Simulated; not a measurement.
**Be₂Sb₃: from a trial structure to a relaxed crystal**

Theory: DFT PBE, scalar-relativistic, plane waves, PAW. Cutoff 420 eV, Γ-centred k mesh, Gaussian smearing, no spin polarisation in the final step.

Be₂Sb₃ was placed on the sites of a reported Mg3P2 cell (Pn-3m, No. 224), with Be in place of P, Sb in place of Mg, at a guessed volume.

```xyz
10
Lattice="6.0967 0.0000 0.0000 0.0000 6.0967 0.0000 0.0000 0.0000 6.0967" Properties=species:S:1:pos:R:3 pbc="T T T"
Be    1.5242    1.5242    1.5242
Be    1.5242    4.5726    4.5726
Be    4.5726    4.5726    1.5242
Be    4.5726    1.5242    4.5726
Sb    0.0000    3.0484    3.0484
Sb    0.0000    3.0484    0.0000
Sb    3.0484    0.0000    3.0484
Sb    0.0000    0.0000    3.0484
Sb    3.0484    0.0000    0.0000
Sb    3.0484    3.0484    0.0000
```

Cell and atoms relax at zero pressure; the relaxation can't lower the symmetry of the start. After a coarse first stage the cell is made exact in the group found at 0.06 Å.

The zero of energy is the elements' standard structures at the same level; no fitted shifts are applied.

(1) Describe the relaxed structure.

(2) What are its volume, energy, density and gap?

Answers

(1) It keeps Pn-3m (No. 224). Conventional cell: a = 6.217 Å. Around Be lie 6 Sb at 2.69 Å; Sb is coordinated by 4 Be at 2.69 Å and 4 Sb at 3.11 Å.

Space group Pn-3m:1 (No. 224). a = 6.217 Å, b = 6.217 Å, c = 6.217 Å, α = 90.00°, β = 90.00°, γ = 90.00°
| atom | site | symmetry | x | y | z |
| --- | --- | --- | --- | --- | --- |
| Be | 4b | .-3m | 0.2500 | 0.2500 | 0.2500 |
| Sb | 6d | -42.m | 0.0000 | 0.5000 | 0.5000 |

(2) The volume per atom is 24.03 Å³. The density is 5.30 g/cm³ and the energy over the elements is 0.44 eV/atom. The gap on the 6×6×6 mesh is 0 eV (a metal).

The final run used a 6×6×6 mesh on its 10-atom cell and 0.10 eV smearing. For metals, differences of a few meV/atom aren't resolved. Spin–orbit coupling is left out. Symmetry constrained the relaxation, so the result can be a saddle point. The steps took roughly 4 core-minutes in all.